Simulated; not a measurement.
Input

```yaml
crystal:
  lattice:
    - [2.2385124895, 0.0, 0.0]
    - [0.0, 2.2385124895, 0.0]
    - [0.0, 0.0, 2.2385124895]
  atoms:
    - { symbol: Fe, position: [0.0, 0.0, 0.0] }
hamiltonian:
  xc: pbe
  pseudopotentials:
    kind: paw
    paw:
      Fe: "pseudopotentials/Fe.paw"
basis:
  ecutwfc: 420
  fft_grid_basis: typed
kpoints:
  mp_grid: { grid: [15, 15, 15], shift: [0, 0, 0] }
magnetization:
  spin_polarized: false
scf:
  occupations: { method: fermi_dirac, width: 0.1 }
  lower_state_search: "off"
output:
  stress: true
```

Terminal output

```
Engine: dft, x86_64-unknown-linux-gnu
Pseudopotentials: kind: paw
Pseudopotential: Fe, paw, valence charge 16, recommended cutoff 420 eV (normal) 
Functional definition: PBE
  parameter kappa = 0.804
  parameter beta = 0.06672455060314922
  exchange = pbe_x(kappa = kappa, mu = beta*pi^2/3)
  correlation = pbe_c(beta = beta)
Crystal: 1 atoms, lattice volume = 11.217 Å³
Basis set: ecut = 420 eV, 203 PW (Γ)
Bands: 12, of which v1, the nominal top of the filled ones, is band 8 counted from 1 (7 counted from 0)
Symmetry: 48 space group operations
Space group: Pm-3m (ITA 221), of the structure as read, at distance tolerance 2.2e-5 Å
k-points: 120 of 3375
Non-local potential: Fe, projectors of the file, l = 0: 3, l = 1: 2, l = 2: 3, l = 3: 1
PAW form: soft (Blöchl's): semilocal exchange-correlation on the pseudo side does not see the compensation charge
PAW one-centre angular grid: Fe, 590 points (default); XC on 64 Gauss nodes
Initial density: superposition of atomic densities (neutral atoms: chi_scale 0, normalization atom), corrected by the library's trained network
Initial wavefunctions: pseudopotential atomic-orbital guess
Functional: x = pbe(κ = 0.804, μ = 0.2195149727645171), c = pbe(β = 0.06672455060314922)
SCF iter   1: F=—  HF=-4479.396477 eV  |F-HF|=—  |Δ(HF+E_count)|=         —  Δρ=8.04e-3  dr2=5.22e-3  ethr=1.77e-3  ⟨swp⟩=4.7  Hψ=7253  notcnv=0
SCF iter   2: F=—  HF=-4479.395389 eV  |F-HF|=—  |Δ(HF+E_count)|=   1.09e-3  Δρ=4.00e-3  dr2=1.50e-3  ethr=3.26e-5  ⟨swp⟩=1.0  Hψ=2403  notcnv=0
SCF iter   3: F=—  HF=-4479.395057 eV  |F-HF|=—  |Δ(HF+E_count)|=   3.32e-4  Δρ=4.24e-4  dr2=1.82e-5  ethr=9.36e-6  ⟨swp⟩=1.9  Hψ=1768  notcnv=0
SCF iter   4: F=—  HF=-4479.395055 eV  |F-HF|=—  |Δ(HF+E_count)|=   2.13e-6  Δρ=7.04e-5  dr2=2.50e-7  ethr=1.14e-7  ⟨swp⟩=2.1  Hψ=1871  notcnv=0
iter 5 did not close the SCF: its close was put off for the readings that it lacked (scf_convergence_deferred on its scf_iter line)
SCF iter   5: F=-4479.395055 eV  HF=-4479.395055 eV  |F-HF|=2.76e-10  |Δ(HF+E_count)|=   6.02e-8  Δρ=4.23e-6  dr2=9.58e-10  ethr=1.56e-9  ⟨swp⟩=1.9  Hψ=1893  notcnv=0
SCF iter   6: F=-4479.395055 eV  HF=-4479.395055 eV  |F-HF|=4.55e-12  |Δ(HF+E_count)|=  1.67e-10  Δρ=4.01e-7  dr2=5.71e-12  ethr=5.99e-12  ⟨swp⟩=1.9  Hψ=4483  notcnv=0
SCF 1 converged in 6 iterations: F = -4479.395055 eV  dr2 = 5.71e-12
SCF converged after 6 iterations
Free energy (F): -4479.395055 eV
Harris-Foulkes:  -4479.395055 eV  (|F-HF|=4.55e-12)
Internal energy: -4479.323218 eV  (E = F + TS)
E sigma→0 (E₀):  -4479.359137 eV
Entropy (-TS):   -0.071837 eV (-71.837 meV/atom)
Fermi energy:    19.073400 eV
--- Per-component energies (eV) ---
  E_band       = -207.790609
  E_kinetic    = 356.598619
  E_local      = -2135.024692  (includes V_loc(G=0)·N_el)
  E_nonlocal   = 217.354195
  E_hartree    = 903.149130
  E_xc         = -118.632515
  E_vxc        = -152.835393  (∫ρ·V_xc dr)
  E_paw        = -1366.584405  (= ΣΔE_a)
  E_vpaw       = -300.182538  (= ΣTr[D̂ρ^β])
  E_aug_tail   = 0.000850  (compensation charges beyond the density's cutoff)
  E_ewald      = -2336.184402
  E_smearing   = -0.071837  (= −TS)
  E_closure    = 0.000000  (closes the sum)
  Σ components = -4479.395055   (vs F -4479.395055, Δ=0.00e0)
--- Stress (GPa, compression-positive) ---
        9.175436       0.000000       0.000000
       -0.000000       9.175436       0.000000
        0.000000       0.000000       9.175436
  P = ⅓ Tr σ = 9.1754 GPa (91.754 kbar)
```

Timing: the PBE equation of state behind this needed 1.6 s of wall time on one thread (processor not recorded). The program was a development build.
